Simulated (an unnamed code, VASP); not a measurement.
# CaO: VASP beside the unnamed code, part 2 of 2

Wanted: the spread between two codes on one cell, functional and k mesh. The cell is taken from a series of runs on this material, whose earlier steps may have relaxed, scaled, displaced or heated it; both programs get it as it stands.

VASP 6.6.1 and the unnamed code.

So far. Step 2 (VASP: single point, HSE06): The run ends at a pressure of 1.38 GPa.

### Step 3. The unnamed code: single point, HSE06

Level of this step: the unnamed code beside VASP: Kohn-Sham DFT, plane waves, HSE06 (unnamed code).

The unnamed code runs on its PAW soft_1 files.

The same cell, functional, mesh and smearing now go to the unnamed code.

File input.yaml:

```yaml
crystal:
  lattice:
    - [3.40431509, 0.0, 0.0]
    - [0.0, 3.40431509, 0.0]
    - [0.0, 0.0, 4.7426274973]
  atoms:
    - { symbol: Ca, position: [0.0, 0.0, 0.0] }
    - { symbol: Ca, position: [0.5, 0.5, 0.5] }
    - { symbol: O, position: [1.0, 0.0, 0.5] }
    - { symbol: O, position: [0.5, 0.5, 1.0] }
kpoints:
  mp_grid: { grid: [6, 6, 4] }
scf:
  occupations: { method: fermi_dirac, width: 0.02 }
hamiltonian:
  xc: hse06
  pseudopotentials: { kind: paw, paw: { folder: soft_1 } }
basis:
  ecutwfc: 600
output:
  forces: true
  stress: true
  write_density: true
  write_potential: true
  elf: true
  volumetric_format: npy
```

Launch:

```sh
$ dft run input.yaml --threads 8 --pin off --max-ram 18432MiB --backend cpu --events-out ev --progress --plain --runs-dir out
```

Numbers of over 12 decimals in the logs are rounded to 6 here.

The program printed:

```text
Warning: output.stress: scf.convergence.dr2_threshold = 1e-7 eV (the SCF's general default) is looser than the 4e-10 eV advised for a printed stress (1e-10 eV for each atom of the cell: 4). What an SCF threshold leaves in a stress goes as its square root, and in the free energy as the threshold itself, and one threshold admits the most on a small cell: [figures from the program's tests cut] Set scf.convergence.dr2_threshold to 4e-10 eV or tighter. The threshold is an SCF's pass mark: one that does not reach it within its budget of iterations ends unconverged, or closes short of it on a stop that the run arms, and scf.convergence.dr2_threshold's page says what that costs each kind of run
Warning: output.stress: scf.exx.energy_threshold = 1e-6 eV is looser than the 4e-8 eV advised for a stress under a hybrid functional (1e-8 eV for each atom of the cell: 4). Every SCF of the exchange loop can meet its threshold on dr2 while the loop round them stops early: no threshold on dr2 bounds what that leaves in the stress. Set scf.exx.energy_threshold to 4e-8 eV or tighter. The threshold is the loop's pass mark: a loop that does not reach it within its budget of cycles ends unconverged, and scf.exx.energy_threshold's page has the law
Engine: dft, aarch64-unknown-linux-gnu
Pseudopotentials: kind: paw
Pseudopotential: Ca, paw, valence charge 10, recommended cutoff 420 eV (normal), soft_1/Ca.paw
Pseudopotential: O, paw, valence charge 6, recommended cutoff 420 eV (normal), soft_1/O.paw
Functional definition: HSE06
  parameter a = 0.25
  parameter omega = 0.11/bohr
  exchange = pbe_x - a*pbe_x_sr(omega) + a*exact_x_sr(omega)
  correlation = pbe_c
Crystal: 4 atoms, lattice volume = 54.964 Å³
Basis set: ecut = 600 eV, 1859 PW (Γ), exchange–correlation on 60×60×80 points (8 copies of the dense FFT grid, shifted against one another)
Bands: 20, of which v1, the nominal top of the filled ones, is band 16 counted from 1 (15 counted from 0)
Symmetry: 32 space group operations
Space group: I4/mmm (ITA 139), of the structure as read, at distance tolerance 3.8e-5 Å
k-points: 30 of 144
Non-local potential: Ca, projectors of the file, l = 0: 3, l = 1: 2, l = 2: 2
Non-local potential: O, projectors of the file, l = 0: 2, l = 1: 2, l = 2: 1
PAW form: soft (Blöchl's): semilocal exchange-correlation on the pseudo side does not see the compensation charge
PAW frozen core: Ca, regenerated for the run's functional, and the local potential with it (the file was generated under x = pbe(κ = 0.804, μ = 0.219515), c = pbe(β = 0.066725))
PAW frozen core: O, regenerated for the run's functional, and the local potential with it (the file was generated under x = pbe(κ = 0.804, μ = 0.219515), c = pbe(β = 0.066725))
PAW one-centre angular grid: Ca, 110 points (default); XC on 64 Gauss nodes
PAW one-centre angular grid: O, 110 points (default); XC on 96 Gauss nodes
Initial density: superposition of atomic densities (chi_scale 0.1, normalization cell, long waves kept (reshape's long-wave potential 0.00 eV rms))
Initial wavefunctions: pseudopotential atomic-orbital guess
Functional: x = pbe(κ = 0.804, μ = 0.219515), c = pbe(β = 0.066725), warm-up for x = pbe(κ = 0.804, μ = 0.219515) + 0.25 (exact − pbe) at short range (hse, ω = 0.207870 Å⁻¹), c = pbe(β = 0.066725); HSE06 as pw.x's `hse` composes it (authors' and Libxc's form: `xc: wpbeh`)
SCF iter   1: F=—  HF=-4776.561891 eV  |F-HF|=—  |Δ(HF+E_count)|=         —  Δρ=1.00e-1  dr2=5.07e0  ethr=1.00e-1  ⟨swp⟩=7.6  Hψ=2199  notcnv=0
preconditioner: auto → none  [insulator: Δε(μ)=2.011 eV  Ē_g=17.051 eV  σ=0.020 eV  W_gap=1.00  n_scr=14 (ndim 8)  ℏωp=26.5 eV  f_vac=0.000  D(μ)=0.00/eV (n_scr^D=0)]
iter 2 solved again at ethr=1.47e-3 eV; its pass at ethr=1.58e-2 eV (dr2=4.69e-1 eV) is discarded
SCF iter   2: F=—  HF=-4775.425947 eV  |F-HF|=—  |Δ(HF+E_count)|=    1.14e0  Δρ=2.89e-2  dr2=4.69e-1  ethr=1.47e-3  ⟨swp⟩=4.5  Hψ=3143  notcnv=0  defer=23
SCF iter   3: F=—  HF=-4775.408472 eV  |F-HF|=—  |Δ(HF+E_count)|=   1.75e-2  Δρ=1.14e-2  dr2=6.71e-2  ethr=1.47e-3  ⟨swp⟩=3.6  Hψ=1344  notcnv=0  defer=13
SCF iter   4: F=—  HF=-4775.449809 eV  |F-HF|=—  |Δ(HF+E_count)|=   4.13e-2  Δρ=2.40e-3  dr2=2.90e-3  ethr=2.10e-4  ⟨swp⟩=5.2  Hψ=1715  notcnv=2  defer=27
SCF iter   5: F=-4775.450292 eV  HF=-4775.450346 eV  |F-HF|=5.39e-5  |Δ(HF+E_count)|=   5.37e-4  Δρ=3.70e-4  dr2=8.60e-5  ethr=9.05e-6  ⟨swp⟩=5.4  Hψ=1770  notcnv=0  defer=46
SCF 1 stopped early in 5 iterations: F = -4775.450292 eV  dr2 = 8.60e-5
  greatest PAW one-centre occupation: 0.995 electrons in one spin orbital (limit 2), on the Ca atom at site 1 (counted from 0), in its partial waves of l = 0
Initial density: handed on by an earlier stage of this run
Initial wavefunctions: those handed on with the density
Functional: x = pbe(κ = 0.804, μ = 0.219515) + 0.25 (exact − pbe) at short range (hse, ω = 0.207870 Å⁻¹), c = pbe(β = 0.066725); HSE06 as pw.x's `hse` composes it (authors' and Libxc's form: `xc: wpbeh`)
Exchange kernel: α = 0.2500, screened, ω = 0.2079 Å⁻¹, Wigner–Seitz truncation, v(0) = 1045.1654 eV·Å³, q-mesh 6×6×4, nearest image of the exchange supercell L = 18.97 Å, pair-density grid 24×24×30, without the augmentation charges, whose exchange is taken in its separable form by FFT convolution over the k-point mesh (sized by the pseudopotential files, 30×30×40 at the most), smooth part of the exact exchange by density-matrix convolution
Frozen-core exchange: fock
SCF iter   1: F=—  HF=-4776.627684 eV  |F-HF|=—  |Δ(HF+E_count)|=         —  Δρ=8.97e-3  dr2=7.04e-2  ethr=2.69e-6  ⟨swp⟩=8.6  Hψ=3062  notcnv=0
preconditioner: auto → none  [insulator: Δε(μ)=5.457 eV  Ē_g=19.752 eV  σ=0.020 eV  W_gap=1.00  n_scr=14 (ndim 8)  ℏωp=26.5 eV  f_vac=0.000  D(μ)=0.00/eV (n_scr^D=0)]
SCF iter   2: F=—  HF=-4776.606091 eV  |F-HF|=—  |Δ(HF+E_count)|=   2.16e-2  Δρ=3.30e-3  dr2=7.06e-3  ethr=2.69e-6  ⟨swp⟩=5.1  Hψ=2353  notcnv=0  defer=1
SCF iter   3: F=—  HF=-4776.620160 eV  |F-HF|=—  |Δ(HF+E_count)|=   1.41e-2  Δρ=9.28e-4  dr2=4.26e-4  ethr=2.69e-6  ⟨swp⟩=5.1  Hψ=2193  notcnv=0  defer=2
SCF iter   4: F=—  HF=-4776.620089 eV  |F-HF|=—  |Δ(HF+E_count)|=   7.10e-5  Δρ=2.00e-4  dr2=4.14e-5  ethr=1.07e-6  ⟨swp⟩=3.1  Hψ=1250  notcnv=0  defer=2
SCF iter   5: F=—  HF=-4776.620353 eV  |F-HF|=—  |Δ(HF+E_count)|=   2.64e-4  Δρ=2.82e-4  dr2=2.40e-5  ethr=6.98e-8  ⟨swp⟩=5.1  Hψ=1941  notcnv=0  defer=2
SCF iter   6: F=-4776.620348 eV  HF=-4776.620346 eV  |F-HF|=1.76e-6  |Δ(HF+E_count)|=   6.94e-6  Δρ=2.45e-5  dr2=5.31e-7  ethr=6.98e-8  ⟨swp⟩=3.4  Hψ=1319  notcnv=0  defer=1
SCF 2 stopped early in 6 iterations: F = -4776.620348 eV  dr2 = 5.31e-7
  greatest PAW one-centre occupation: 0.996 electrons in one spin orbital (limit 2), on the Ca atom at site 1 (counted from 0), in its partial waves of l = 0
hybrid outer 1: dexx = +1.871e-2 eV, tail = 1.71e-5 eV
Exchange kernel: α = 0.2500, screened, ω = 0.2079 Å⁻¹, Wigner–Seitz truncation, v(0) = 1045.1654 eV·Å³, q-mesh 6×6×4, nearest image of the exchange supercell L = 18.97 Å, pair-density grid 24×24×30, without the augmentation charges, whose exchange is taken in its separable form by FFT convolution over the k-point mesh (sized by the pseudopotential files, 30×30×40 at the most), smooth part of the exact exchange by density-matrix convolution
Frozen-core exchange: fock
SCF iter   1: F=—  HF=-4776.620270 eV  |F-HF|=—  |Δ(HF+E_count)|=         —  Δρ=3.65e-5  dr2=2.12e-7  ethr=2.67e-7  ⟨swp⟩=7.1  Hψ=1701  notcnv=0
preconditioner: auto → none  [insulator: Δε(μ)=5.258 eV  Ē_g=19.712 eV  σ=0.020 eV  W_gap=1.00  n_scr=14 (ndim 8)  ℏωp=26.5 eV  f_vac=0.000  D(μ)=0.00/eV (n_scr^D=0)]
SCF iter   2: F=—  HF=-4776.620270 eV  |F-HF|=—  |Δ(HF+E_count)|=   4.23e-7  Δρ=1.02e-5  dr2=1.42e-8  ethr=6.07e-10  ⟨swp⟩=5.1  Hψ=2109  notcnv=0  defer=5
SCF iter   3: F=-4776.620270 eV  HF=-4776.620270 eV  |F-HF|=3.02e-9  |Δ(HF+E_count)|=   6.57e-9  Δρ=4.74e-6  dr2=5.98e-9  ethr=3.44e-11  ⟨swp⟩=3.4  Hψ=1275  notcnv=0  defer=24
SCF 3 converged in 3 iterations: F = -4776.620270 eV  dr2 = 5.98e-9
  Residual-converged pass: ⟨swp⟩=3.0  Hψ=1281  notcnv=0  max |occ|·‖R‖ = 2.4e-6 eV (tolerance 2.4e-6 eV)  dr2=6.39e-9  dr2_onsite=5.41e-10  max |Δocc| = 0.0e0
hybrid outer 2: dexx = +3.086e-7 eV, tail = 1.57e-8 eV, Δε = 1.34e-3 eV (about 4.68e-5 eV left of the loop's levels)
hybrid SCF converged: 2 outer / 9 inner (+5 warm-up), last move |dexx| = 3.09e-7 eV, tail = 1.57e-8 eV
Stability not checked: this state was not tested for a lower state beside it, because the functional holds exact exchange (a hybrid, or Hartree-Fock), whose exchange loop this test does not read (fock_operator; see scf.lower_state_search)
Free energy (F): -4776.620270 eV
Frozen-core exchange: fock
Harris-Foulkes:  -4776.620270 eV  (|F-HF|=3.02e-9)
Internal energy: -4776.620270 eV  (E = F + TS)
E sigma→0 (E₀):  -4776.620270 eV
Fermi energy:    9.394882 eV
--- Per-component energies (eV) ---
  E_band       = -261.704591
  E_kinetic    = 853.602612
  E_local      = -1771.537494  (includes V_loc(G=0)·N_el)
  E_nonlocal   = 281.662136
  E_hartree    = 588.281602
  E_xc         = -323.313256
  E_vxc        = -402.368424  (∫ρ·V_xc dr)
  E_exx        = -96.688440  (= α·E_x^exact, valence–valence)
  E_paw        = -2041.008457  (= ΣΔE_a)
  E_vpaw       = -206.249807  (= ΣTr[D̂ρ^β])
  E_aug_tail   = 0.000375  (compensation charges beyond the density's cutoff)
  E_ewald      = -2267.261587
  E_core_change = -0.357770  (= ΣΔE_core)
  E_smearing   = -0.000000  (= −TS)
  E_closure    = 0.000010  (closes the sum)
  Σ components = -4776.620270   (vs F -4776.620270, Δ=-9.09e-13)
--- Forces (eV/Å), atoms counted from 1 ---
  atom   1  Ca     0.00000000    -0.00000000     0.00000000
  atom   2  Ca     0.00000000    -0.00000000     0.00000000
  atom   3  O      0.00000000    -0.00000000     0.00000000
  atom   4  O      0.00000000     0.00000000     0.00000000
  max |Σ_I F_I| component: 6.87e-29 eV/Å
--- Stress (GPa, compression-positive) ---
       -0.235679       0.000000       0.000000
        0.000000      -0.235679       0.000000
        0.000000       0.000000       2.293064
  P = ⅓ Tr σ = 0.6072 GPa (6.072 kbar)
--- Band table (eV; the first three rows and the last of 30) ---
  k-point 0: bands = [... 12 lower, 6.3009, 6.7375, 6.7375, 6.7624, 12.0204, 13.0708]
  k-point 1: bands = [... 12 lower, 6.3081, 6.3081, 6.6029, 6.6029, 12.3398, 13.8128]
  k-point 2: bands = [... 12 lower, 6.3946, 6.3946, 6.3946, 6.3946, 13.2307, 13.2307]
  k-point 29: bands = [... 12 lower, 5.5742, 5.5742, 5.5742, 5.5742, 15.0547, 15.0547]
  guard bands above this table: 2 of the run's 20 bands. The solve was not asked for them (output.publish_guard_bands: true or output.eigenvalues: true publishes all)
```

Together with a second run for the bands (not shown), it took 9.8 min on 8 threads of Arm Neoverse N1, shared host.

Reading the cycles: dr2 is the Hartree energy of the density residual (eV), the measure of convergence; HF is the Harris–Foulkes estimate of the energy, which meets the free energy F at convergence.

The run ends at a pressure of 0.61 GPa.

### Step 4. Side by side

Known differences besides the potentials themselves: exact exchange at q = 0 is treated differently, which shows on coarse meshes; VASP keeps PBE cores, the unnamed code makes them for the functional; the cutoff is 600 eV in the unnamed code and 520 eV in VASP; VASP takes a coarser grid for exact exchange (PRECFOCK = Fast). Total energies have different zeros and are not compared.

Both answers:

```
              quantity  unnamed  VASP  difference
        pressure (GPa)    0.61   1.38       -0.77
gap on the k mesh (eV)   5.258  5.240      +0.018
```

A gap on the mesh is an upper bound, since the band edges may lie between its points.

### Step 5. Results

```json
{
 "difference in gap on the k mesh (single point, HSE06)": "0.018 eV",
 "difference in pressure (single point, HSE06)": "-0.77 GPa"
}
```

The difference in pressure is -0.77 GPa (single point, HSE06), within the 1 GPa picked in this series as the mark of a large difference. Such differences can come from data sets, numerical settings and the points named under the comparisons, not from the functional's error against experiment.

[Lines on the potential files, build, host, timing and source positions are cut from VASP's logs without a mark.]

[Logs are printed without paths, hosts, clocks, repeated set-up lines and the standing remarks that a program may print on its own settings, such as how far it seeks lower states.]

[Hosts, paths, dates, database ids (printed as entryN), source tags and the programs' standing remarks are cut or masked in the printed files.]

[VASP runs that did not converge can be left out without a line of their own.]
